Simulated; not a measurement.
## LaSnAu, a known structure type with other elements, at an estimated volume

```xyz
6
Lattice="2.3587 4.0855 0.0000 -2.3587 4.0855 0.0000 0.0000 0.0000 7.7005" Properties=species:S:1:pos:R:3 pbc="T T T"
La    0.0000    0.0000    0.1791
La    0.0000    0.0000    4.0294
Sn    0.0002    5.4471    6.1712
Sn    0.0002    2.7238    2.3209
Au    0.0002    5.4471    1.6941
Au    0.0002    2.7238    5.5443
```

Level: PBE, no spin polarisation; 420 eV; 8×8×5 Γ-centred mesh; fermi-dirac occupations (width 0.1 eV); the program, fixed geometry.

Problem. Which element gives electrons and which takes them?

Solution. Bader charges in e: La +1.41, Sn -0.23, Au -1.18. In the mean La gives up most and Au takes most.

Problem. Are the atoms at rest?

Solution. Nearly at rest: the largest force is 0.033 eV/Å.

Problem. Metal or insulator?

Solution. It is a metal, with about 0.44 states/eV a cell as the mean within 0.25 eV of the Fermi level, mostly La d (56 %) and Sn p (19 %).

Problem. Describe some of the short contacts.

Solution. Sn–Au at 2.79 Å: least valence density 0.35 e/Å³ and ELF 0.37 there. La–Au at 3.12 Å: least valence density 0.22 e/Å³ and ELF 0.19 there. La–Sn at 3.21 Å: least valence density 0.17 e/Å³ and ELF 0.19 there. Both are smooth PAW fields, read partly inside the augmentation spheres.

Problem. Is the cell too large or too small?

Solution. The pressure is 6.1 GPa (compression positive), so with the atoms held at these fractions the cell would first expand. The principal stresses 5.1, 6.5, 6.5 GPa differ, so its shape would change too.

Origin: a known structure type with other elements, at an estimated volume, so it need not be a known compound. Caveats: f levels without a U or exact exchange are poorly placed.

Time and hardware: the run behind this (6 atoms in its input) needed 1.7 min on one thread (processor not recorded). The program was a development build.
